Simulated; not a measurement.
La$_{2}$Al$_{2}$Si$_{4}$B, a cell with a point defect

```
La Si Al B
1.0
     2.22083    3.74066   -0.04798
    -2.04690    3.64024   -0.10809
     0.16387   -0.24561   12.00434
La Si Al B
2 4 2 1
Direct
  0.00720 0.95953 0.18799
  0.96651 0.00335 0.82512
  0.33666 0.30948 0.98492
  0.64765 0.69110 0.00549
  0.33475 0.31608 0.36226
  0.65026 0.69164 0.64041
  0.32380 0.31494 0.58217
  0.66947 0.68704 0.41463
  0.96257 0.11212 0.53929
```

Single point with r2SCAN, no spin polarisation. Cutoff 500 eV, PAW datasets, 5×5×2 (shifted by 0, 0.5, 0 steps) k mesh, gaussian filling (width 0.0198 eV).

(1) Is the cell too large or too small?

(2) Is it stable against the elements?

(3) How is the charge shared?

(4) Is there a gap?

(5) Where is the largest force?

Origin: a cell with a point defect, so it need not be a known compound. Caveats: many states at the Fermi level without spin polarisation, so a magnetic state may lie lower; the k mesh is coarse if the cell is a metal; atoms or cell far from equilibrium; f levels without a U or exact exchange are poorly placed.

Results:

(1) The pressure is -3.9 GPa (compression positive), so with the atoms held at these fractions the cell would first shrink; the forces are large, so a full relaxation may end otherwise. The principal stresses -7.3, -3.5, -1.0 GPa differ, so its shape would change too.

(2) -0.06 eV an atom against the elements' usual phases (free molecules for gases, crystals otherwise, with no correction for O₂ or N₂), so it is bound against them; other compounds may still compete. Relaxing would lower it.

(3) Bader charges in e: La +1.46, Al +1.72 to +1.76, Si -2.13 to -0.80, B -1.11. In the mean Al gives up most and Si takes most.

(4) It is a metal, with about 4.2 states/eV a cell as the mean within 0.25 eV of the Fermi level, mostly La d (25 %), Si p (23 %) and B p (17 %).

(5) The largest is on Si6: 1.75 eV/Å, components (1.38, -1.06, -0.24). It makes 24° with the line to a nearest neighbour, B9 at 2.38 Å, pointing towards it.

Run time: the run behind this (9 atoms in its input) took 75 s (wall time) on 2 threads (processor not recorded). The program was a development build.
